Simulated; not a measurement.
## Calculated 181Ta NMR of the central transition for LiTaO3

Cell: an entry of the Crystallography Open Database (COD), ions relaxed with PBE at fixed cell.

```cif
data_structure
_symmetry_space_group_name_H-M 'P 1'
_symmetry_Int_Tables_number 1
_cell_length_a 5.4729
_cell_length_b 5.4729
_cell_length_c 5.4729
_cell_angle_alpha 56.173
_cell_angle_beta 56.173
_cell_angle_gamma 56.173
_cell_volume 105.64
loop_
_atom_site_label
_atom_site_type_symbol
_atom_site_fract_x
_atom_site_fract_y
_atom_site_fract_z
_atom_site_occupancy
Li1 Li 0.28714 0.28714 0.28714 1
Li2 Li 0.78714 0.78714 0.78714 1
Ta3 Ta 0.00514 0.00514 0.00514 1
Ta4 Ta 0.50514 0.50514 0.50514 1
O5 O 0.11970 0.37281 0.73081 1
O6 O 0.73081 0.11970 0.37281 1
O7 O 0.37281 0.73081 0.11970 1
O8 O 0.23081 0.87281 0.61970 1
O9 O 0.87281 0.61970 0.23081 1
O10 O 0.61970 0.23081 0.87281 1
```

Atoms are numbered from 1 in the order listed; like atoms form one site, named after its first atom.

All values are calculated (DFT, PBE, plane waves and PAW, with spin–orbit coupling, 420 eV cutoff, Γ-centred 7×7×7 k-points, Fermi–Dirac smearing 0.02 eV), not measured.

181Ta has I = 7/2 and Q = 3170 mb (Pyykkö 2018); at 28.2 T its Larmor frequency is ν₀ = 145.6 MHz (from the bare nuclear moment; shielding lowers the observed one by a per cent or two). Only the quadrupole interaction is simulated: positions count from each site's isotropic chemical shift, and shift anisotropy, dipolar and J coupling are left out.

Q: Simulate the second-order pattern (static powder, Gaussian broadening 400 kHz) of site Ta (6 O at 1.92–2.07 Å).

A: The calculation gives C_Q = 348 MHz and η = 0.00, so ν_Q = 24.9 MHz and the centre of gravity lies at -14607 ppm (-2127 kHz).

```tsv
offset (kHz)	height
-7774.0	0
-7372.5	21
-6971.0	100
-6569.5	69
-6168.0	50
-5766.5	41
-5365.0	37
-4963.5	34
-4562.0	31
-4160.5	30
-3759.0	28
-3357.5	27
-2955.9	27
-2554.4	26
-2152.9	25
-1751.4	25
-1349.9	25
-948.4	25
-546.9	25
-145.4	24
256.1	20
657.6	20
1059.1	21
1460.6	22
1862.1	24
2263.6	26
2665.1	30
3066.6	35
3468.1	49
3869.6	71
4271.1	15
4672.7	0
```

An axis of threefold or higher order runs through Ta, so V_zz lies along it and η is zero.

With ν_Q/ν₀ up to 0.17, terms beyond second order are no longer negligible.

With these PAW files V_zz is typically within 2 to 3 % of all-electron values, but misses above 10 % occur on Ta.

Hardware: 4 threads of Intel Xeon 6975P-C (Granite Rapids) (x86_64; 16 cores open to the job, memory cap 8.0 GiB, no GPU), a shared host with a load of 0.4 a core. Wall time 24 s, CPU time 91 s, peak memory 1.5 GiB.
